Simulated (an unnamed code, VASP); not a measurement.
**Si in VASP and in the unnamed code**

```
Si
1.0
     1.63079    0.94154    2.10589
    -1.63079    0.94154    2.10589
     0.00000   -1.88308    2.10589
Si
1
Cartesian
  0.0000 0.0000 0.0000
```

Alike in both runs: task single point; functional PBEsol; k mesh 9 × 9 × 9; occupations gaussian, width 0.1 eV; no spin polarisation.

|  | VASP | unnamed code |
| --- | --- | --- |
| version | VASP 6.6.1 | unnamed code |
| potentials or method | VASP PAW PBE potentials, release 64 (Si) | scalar-relativistic, plane waves, PAW |
| plane-wave cutoff (eV) | 520 | 420 |
| valence electrons in the cell | 4 | 4 |

|  | VASP | unnamed code | unnamed code less VASP |
| --- | --- | --- | --- |
| gap on the k mesh at the Fermi level (eV) | none | none | - |
| pressure (GPa) | -14.8 | -14.8 | -0.04 |
| largest component of the traceless stress (GPa) | 0.48 | 0.49 | +0.009 |

A gap of «none» marks a metal or a gap that the smearing closes.

Caveats: the PAW data sets were made with another functional, which shifts forces and pressure a little (VASP).
